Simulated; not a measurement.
⁷³Ge nuclear quadrupole resonance in TiGe2

Cell: a structure deposited in the COD, ions relaxed with PBE at fixed cell.

```yaml
crystal:
  lattice:
    - [0.00000, 4.29700, 4.43200]
    - [2.51500, 0.00000, 4.43200]
    - [2.51500, 4.29700, 0.00000]
  atoms:
    - { symbol: Ti, position: [0.00000, 0.00000, 0.00000] }
    - { symbol: Ti, position: [0.25000, 0.25000, 0.25000] }
    - { symbol: Ge, position: [0.66999, 0.66999, 0.33001] }
    - { symbol: Ge, position: [0.33001, 0.33001, 0.66999] }
    - { symbol: Ge, position: [0.58001, 0.58001, 0.91999] }
    - { symbol: Ge, position: [0.91999, 0.91999, 0.58001] }
```

Atom numbers follow the list; atoms alike are taken as one site, whose name carries the number of the first.

The numbers come from a DFT calculation (PBEsol, plane waves and PAW, scalar-relativistic, 420 eV cutoff, Γ-centred 12×12×12 k-points, Fermi–Dirac smearing 0.05 eV).

⁷³Ge: I = 9/2, Q = -196.0 mb (year-2017 value). Static lattice, zero field.

Task: Predict the zero-field ⁷³Ge lines of each site.

Result: For I = 9/2 and η = 0 the lines are |C_Q|/24 times 1, 2, 3 and 4; η shifts the lowest up most. At large η the states mix, and weaker lines appear at sums of the main ones; lines under 5 % of the strongest are left out.

```csv
site,atoms,V_zz (10²¹ V/m²),C_Q (MHz),η,line frequencies (MHz)
Ge,"3, 4, 5, 6",-11.92,56.5,0.25,"3.43, 4.46, 6.98, 7.88, 9.37"
```

At this cell the PBEsol pressure is -2.0 GPa (principal stresses up to 8 GPa in size), so it isn't the equilibrium cell of PBEsol. The run finds no gap above 0.1 eV (a metal, or nearly one), so the gradients can move by 10 % or more with the k-mesh.

Time and hardware: the run behind this (6 atoms in its input) took 89 s of wall time on one thread of Intel Xeon Platinum 8488C (Sapphire Rapids), with a peak memory of 1.1 GiB. The command was `dft run input.yaml --threads 1 --pin off --max-ram 3072MiB --backend cpu --events-out ev --progress --plain --runs-dir out`. The host was shared with other jobs. The program was a development build.
